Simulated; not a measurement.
**Formation energy of ThSb in the zincblende structure**

Level of theory: DFT, PBE, scalar-relativistic, no spin polarisation; plane waves to 420 eV with PAW datasets, 8×8×8 k-mesh, Gaussian smearing of 0.05 eV. The datasets are the program's generated set soft_2.

This is a trial structure; measured cells of the compound in the Crystallography Open Database are in space group Fm-3m (rock salt).

The structure is cubic, space group F-43m (No. 216). Conventional cell: a = 7.083 Å, b = 7.083 Å, c = 7.083 Å, α = 90.00°, β = 90.00°, γ = 90.00°. Th (site symmetry -43m) has 4 Sb at 3.07 Å as nearest neighbours. Sb (site symmetry -43m) has 4 Th at 3.07 Å as nearest neighbours. (Shells end 15 % past the nearest neighbour.)

The elements were computed in their standard states with the same datasets, cutoff and functional (metals past bismuth relaxed, though not below 94.5 % of their measured volumes, the rest of the way estimated from pressure and bulk modulus). Total energies depend on the potentials used, so only differences within one code and one set of settings carry meaning.

Energy of the relaxed cell (2 atoms, smearing extrapolated to zero): -19718.273 eV. Elements, in eV/atom: Th -13233.677, Sb -6484.489.

Q: What is the formation energy?

A: [-19718.273 − (1 × -13233.677 + 1 × -6484.489)] / 2 = -0.05 eV/atom, or -5 kJ per mole of atoms.

The value is for 0 K, without zero-point energy. A negative value shows stability against the elements alone, not against other compounds or structures.

With 27 valence electrons in the calculation's cell and no magnetic order, the bands, two electrons each, can't all be full or empty: band theory demands a metal. (Only strong correlation, outside this picture, could make a Mott insulator of it.) A formal count (Th⁴⁺, Sb³⁻) leaves 1 electron a formula unit beyond the anions' closed shells. It goes into the bands above the anion p states, which fits the metal found.

These numbers lack spin–orbit coupling. Spin polarisation wasn't tried.

Cost: 8 of the runs behind this (PBE single point; inputs of 2 atoms) took 2.9 to 23 s of wall time each (median 3 s), on 2 threads of Arm Neoverse V1. Launch command: `dft run input.yaml --threads 2 --pin off --max-ram 3072MiB --backend cpu --events-out ev --progress --plain --runs-dir out`. The hosts were shared, and the program was a development build.
